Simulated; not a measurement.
input.yaml

```yaml
crystal:
  lattice:
    - [5.7704356337, 0.0, 0.0]
    - [-2.8852178169, 4.9973438497, 0.0]
    - [0.0, 0.0, 3.5362634937]
  atoms:
    - { symbol: La, position: [1.0, 0.0, 0.0] }
    - { symbol: La, position: [0.3333333333, 0.6666666667, 0.5] }
    - { symbol: La, position: [0.6666666667, 0.3333333333, 0.5] }
hamiltonian:
  xc: revpbe
  pseudopotentials:
    kind: paw
    paw:
      La: "pseudopotentials/La.paw"
basis:
  ecutwfc: 420
  fft_grid_basis: typed
kpoints:
  mp_grid: { grid: [7, 7, 10], shift: [0, 0, 0] }
magnetization:
  spin_polarized: false
scf:
  occupations: { method: fermi_dirac, width: 0.1 }
  lower_state_search: "off"
output:
  stress: true
  write_density: true
  write_potential: true
  elf: true
  volumetric_format: npy
```

Output

```
Engine: dft, x86_64-unknown-linux-gnu
Pseudopotentials: kind: paw
Pseudopotential: La, paw, valence charge 11, recommended cutoff 420 eV (normal) 
Functional definition: revPBE
  parameter kappa = 1.245
  parameter beta = 0.06672455060314922
  exchange = pbe_x(kappa = kappa, mu = beta*pi^2/3)
  correlation = pbe_c(beta = beta)
Crystal: 3 atoms, lattice volume = 101.975 Å³
Basis set: ecut = 420 eV, 2003 PW (Γ)
Bands: 21, of which v1, the nominal top of the filled ones, is band 17 counted from 1 (16 counted from 0)
Symmetry: 24 space group operations
Space group: P6/mmm (ITA 191), of the structure as read, at distance tolerance 4.7e-5 Å
k-points: 48 of 490
Non-local potential: La, projectors of the file, l = 0: 3, l = 1: 2, l = 2: 2, l = 3: 3
PAW form: soft (Blöchl's): semilocal exchange-correlation on the pseudo side does not see the compensation charge
PAW frozen core: La, regenerated for the run's functional, and the local potential with it (the file was generated under x = pbe(κ = 0.804, μ = 0.2195149727645171), c = pbe(β = 0.06672455060314922))
PAW one-centre angular grid: La, 590 points (default); XC on 64 Gauss nodes
Initial density: superposition of atomic densities (neutral atoms: chi_scale 0, normalization atom), corrected by the library's trained network
Initial wavefunctions: pseudopotential atomic-orbital guess
Functional: x = revpbe(κ = 1.245, μ = 0.2195149727645171), c = pbe(β = 0.06672455060314922)
SCF iter   1: F=—  HF=-18770.734499 eV  |F-HF|=—  |Δ(HF+E_count)|=         —  Δρ=3.65e-3  dr2=1.51e-2  ethr=1.77e-3  ⟨swp⟩=5.7  Hψ=5062  notcnv=0
SCF iter   2: F=—  HF=-18770.733710 eV  |F-HF|=—  |Δ(HF+E_count)|=   7.89e-4  Δρ=2.10e-3  dr2=3.43e-3  ethr=4.57e-5  ⟨swp⟩=2.8  Hψ=2306  notcnv=0
SCF iter   3: F=—  HF=-18770.735239 eV  |F-HF|=—  |Δ(HF+E_count)|=   1.53e-3  Δρ=4.93e-4  dr2=2.37e-4  ethr=1.04e-5  ⟨swp⟩=2.1  Hψ=1594  notcnv=0
SCF iter   4: F=—  HF=-18770.735345 eV  |F-HF|=—  |Δ(HF+E_count)|=   1.06e-4  Δρ=1.01e-4  dr2=9.87e-6  ethr=7.17e-7  ⟨swp⟩=2.0  Hψ=1346  notcnv=0
SCF iter   5: F=—  HF=-18770.735349 eV  |F-HF|=—  |Δ(HF+E_count)|=   4.29e-6  Δρ=2.34e-5  dr2=4.54e-7  ethr=2.99e-8  ⟨swp⟩=2.1  Hψ=1820  notcnv=0
SCF iter   6: F=-18770.735350 eV  HF=-18770.735350 eV  |F-HF|=1.14e-8  |Δ(HF+E_count)|=   3.57e-7  Δρ=3.92e-6  dr2=9.61e-9  ethr=3.03e-10  ⟨swp⟩=12.5  Hψ=9058  notcnv=0
SCF 1 converged in 6 iterations: F = -18770.735350 eV  dr2 = 9.61e-9
SCF converged after 6 iterations
Free energy (F): -18770.735350 eV
Harris-Foulkes:  -18770.735350 eV  (|F-HF|=1.14e-8)
Internal energy: -18770.589862 eV  (E = F + TS)
E sigma→0 (E₀):  -18770.662606 eV
Entropy (-TS):   -0.145488 eV (-48.496 meV/atom)
Fermi energy:    12.215552 eV
--- Per-component energies (eV) ---
  E_band       = -93.341863
  E_kinetic    = 584.762269
  E_local      = -918.104804  (includes V_loc(G=0)·N_el)
  E_nonlocal   = 282.670169
  E_hartree    = 294.800890
  E_xc         = -420.751212
  E_vxc        = -445.726996  (∫ρ·V_xc dr)
  E_paw        = -16267.496867  (= ΣΔE_a)
  E_vpaw       = -186.544167  (= ΣTr[D̂ρ^β])
  E_aug_tail   = -0.000000  (compensation charges beyond the density's cutoff)
  E_ewald      = -2326.350842
  E_core_change = -0.119464  (= ΣΔE_core)
  E_smearing   = -0.145488  (= −TS)
  E_closure    = -0.000000  (closes the sum)
  Σ components = -18770.735350   (vs F -18770.735350, Δ=0.00e0)
--- Stress (GPa, compression-positive) ---
        3.937626      -0.000000      -0.000000
        0.000000       3.937626      -0.000000
       -0.000000      -0.000000       3.554837
  P = ⅓ Tr σ = 3.8100 GPa (38.100 kbar)
--- Band table (eV; the first three rows and the last of 48) ---
  k-point 0: bands = ["-20.5651", "-20.2392", "-20.1541", "-4.7803", "-4.7803", "-4.4027", "-4.4027", "-3.7704", "-3.3343", "-3.3128", "-3.2538", "-3.2538", "9.1648", "10.6256", "12.6817", "12.9081", "12.9081", "12.9714", "12.9714", "13.3097", "13.7388"]
  k-point 1: bands = ["-20.5486", "-20.2323", "-20.1429", "-4.7634", "-4.7634", "-4.3698", "-4.3698", "-3.8909", "-3.4520", "-3.4499", "-3.2639", "-3.2639", "9.4045", "10.9411", "12.4730", "12.4730", "12.7409", "12.7409", "13.0045", "13.4301", "13.7583"]
  k-point 2: bands = ["-20.5044", "-20.2151", "-20.1134", "-4.7184", "-4.7184", "-4.2776", "-4.2776", "-4.1898", "-3.7994", "-3.7403", "-3.2963", "-3.2963", "10.0159", "11.6866", "11.6866", "11.7637", "12.2316", "12.2316", "13.6898", "13.7267", "13.8122"]
  k-point 47: bands = ["-20.2396", "-20.1794", "-20.1767", "-5.1119", "-4.8483", "-4.7153", "-4.2742", "-4.1705", "-3.8700", "-3.8499", "-3.7852", "-3.2492", "10.1312", "11.3145", "11.7446", "11.8898", "12.1512", "12.3176", "12.8043", "13.0008", "13.3111"]
```

Timing: the revPBE equation of state behind this (3 atoms in its input) took 2 s on 2 threads (processor not recorded). The program was a development build.
